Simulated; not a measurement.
Input

```yaml
crystal:
  lattice:
    - [-1.5795776598, 1.5795776598, 1.5795776598]
    - [1.5795776598, -1.5795776598, 1.5795776598]
    - [1.5795776598, 1.5795776598, -1.5795776598]
  atoms:
    - { symbol: Ge, position: [0.0, 0.0, 0.0] }
hamiltonian:
  xc: lda
  pseudopotentials:
    kind: paw
    paw:
      Ge: "pseudopotentials/Ge.paw"
basis:
  ecutwfc: 420
  fft_grid_basis: typed
kpoints:
  mp_grid: { grid: [15, 15, 15], shift: [0, 0, 0] }
magnetization:
  spin_polarized: false
scf:
  occupations: { method: fermi_dirac, width: 0.1 }
  lower_state_search: "off"
output:
  stress: true
  write_density: true
  write_potential: true
  elf: true
  volumetric_format: npy
```

and its output:

```
Warning: the record states the generating functional pbe (its physics header spells it `PBE`), which answers neither for hamiltonian.xc's functional nor for the lda family's — results may be inconsistent (PPs are generated against a specific XC)
Engine: dft, aarch64-unknown-linux-gnu
Pseudopotentials: kind: paw
Pseudopotential: Ge, paw, valence charge 14, recommended cutoff 420 eV (normal) 
Functional definition: SPW92
  exchange = slater_x
  correlation = pw_c
Crystal: 1 atoms, lattice volume = 15.765 Å³
Basis set: ecut = 420 eV, 321 PW (Γ)
Bands: 11, of which v1, the nominal top of the filled ones, is band 7 counted from 1 (6 counted from 0)
Symmetry: 48 space group operations
Space group: Im-3m (ITA 229), of the structure as read, at distance tolerance 2.5e-5 Å
k-points: 120 of 3375
Non-local potential: Ge, projectors of the file, l = 0: 2, l = 1: 2, l = 2: 3, l = 3: 1
PAW form: soft (Blöchl's): semilocal exchange-correlation on the pseudo side does not see the compensation charge
PAW frozen core: Ge, regenerated for the run's functional, and the local potential with it (the file was generated under x = pbe(κ = 0.804, μ = 0.2195149727645171), c = pbe(β = 0.06672455060314922))
PAW one-centre angular grid: Ge, 590 points (default); XC on 64 Gauss nodes
Initial density: superposition of atomic densities (neutral atoms: chi_scale 0, normalization atom), corrected by the library's trained network
Initial wavefunctions: pseudopotential atomic-orbital guess
Functional: x = slater, c = lda
SCF iter   1: F=—  HF=-4215.347541 eV  |F-HF|=—  |Δ(HF+E_count)|=         —  Δρ=5.31e-3  dr2=2.10e-3  ethr=1.77e-3  ⟨swp⟩=5.0  Hψ=7118  notcnv=0
SCF iter   2: F=—  HF=-4215.346393 eV  |F-HF|=—  |Δ(HF+E_count)|=   1.15e-3  Δρ=2.35e-3  dr2=4.10e-4  ethr=1.50e-5  ⟨swp⟩=1.9  Hψ=2902  notcnv=0
SCF iter   3: F=—  HF=-4215.346224 eV  |F-HF|=—  |Δ(HF+E_count)|=   1.69e-4  Δρ=1.07e-4  dr2=1.34e-6  ethr=2.93e-6  ⟨swp⟩=2.0  Hψ=2141  notcnv=0
SCF iter   4: F=—  HF=-4215.346225 eV  |F-HF|=—  |Δ(HF+E_count)|=   7.66e-7  Δρ=9.42e-5  dr2=7.27e-7  ethr=9.58e-9  ⟨swp⟩=2.0  Hψ=2155  notcnv=0
SCF iter   5: F=—  HF=-4215.346224 eV  |F-HF|=—  |Δ(HF+E_count)|=   8.69e-7  Δρ=3.83e-5  dr2=1.19e-7  ethr=5.19e-9  ⟨swp⟩=2.0  Hψ=1920  notcnv=0
SCF iter   6: F=-4215.346224 eV  HF=-4215.346224 eV  |F-HF|=5.56e-9  |Δ(HF+E_count)|=   1.47e-7  Δρ=5.03e-6  dr2=1.91e-9  ethr=7.14e-10  ⟨swp⟩=8.0  Hψ=8069  notcnv=0
SCF 1 converged in 6 iterations: F = -4215.346224 eV  dr2 = 1.91e-9
SCF converged after 6 iterations
Free energy (F): -4215.346224 eV
Harris-Foulkes:  -4215.346224 eV  (|F-HF|=5.56e-9)
Internal energy: -4215.333583 eV  (E = F + TS)
E sigma→0 (E₀):  -4215.339904 eV
Entropy (-TS):   -0.012641 eV (-12.641 meV/atom)
Fermi energy:    13.639552 eV
--- Per-component energies (eV) ---
  E_band       = -80.492706
  E_kinetic    = 113.704057
  E_local      = -1983.827850  (includes V_loc(G=0)·N_el)
  E_nonlocal   = 419.100447
  E_hartree    = 874.413527
  E_xc         = -76.833750
  E_vxc        = -67.132051  (∫ρ·V_xc dr)
  E_paw        = -1938.186892  (= ΣΔE_a)
  E_vpaw       = -311.167171  (= ΣTr[D̂ρ^β])
  E_aug_tail   = 0.000238  (compensation charges beyond the density's cutoff)
  E_ewald      = -1625.611686
  E_core_change = 1.908326  (= ΣΔE_core)
  E_smearing   = -0.012641  (= −TS)
  E_closure    = 0.000000  (closes the sum)
  Σ components = -4215.346224   (vs F -4215.346224, Δ=0.00e0)
--- Stress (GPa, compression-positive) ---
       12.643978       0.000000      -0.000000
        0.000000      12.643978       0.000000
        0.000000       0.000000      12.643978
  P = ⅓ Tr σ = 12.6440 GPa (126.440 kbar)
--- Band table (eV; the first three rows and the last of 120) ---
  k-point 0: bands = ["-11.2460", "-11.2460", "-11.2460", "-11.1022", "-11.1022", "-1.1058", "24.7166", "24.7166", "24.7166", "30.0158", "30.0158"]
  k-point 1: bands = ["-11.2484", "-11.2433", "-11.2362", "-11.1048", "-11.1024", "-0.9709", "23.5666", "24.1085", "24.5402", "28.9930", "29.0909"]
  k-point 2: bands = ["-11.2551", "-11.2367", "-11.2085", "-11.1113", "-11.1029", "-0.5658", "21.0147", "22.8934", "24.0445", "27.6311", "27.7131"]
  k-point 119: bands = ["-11.2872", "-11.2851", "-11.0393", "-11.0393", "-11.0383", "11.3255", "13.0984", "13.0984", "13.5335", "18.0726", "18.6009"]
```

Launched by

```sh
dft run input.yaml --threads 2 --pin off --max-ram 5120MiB --backend cpu --events-out ev --progress --plain --runs-dir out
```

On 2 threads of Arm Neoverse V2 (shared host) this took about 0.82 s of wall time and 1.5 s of CPU time.
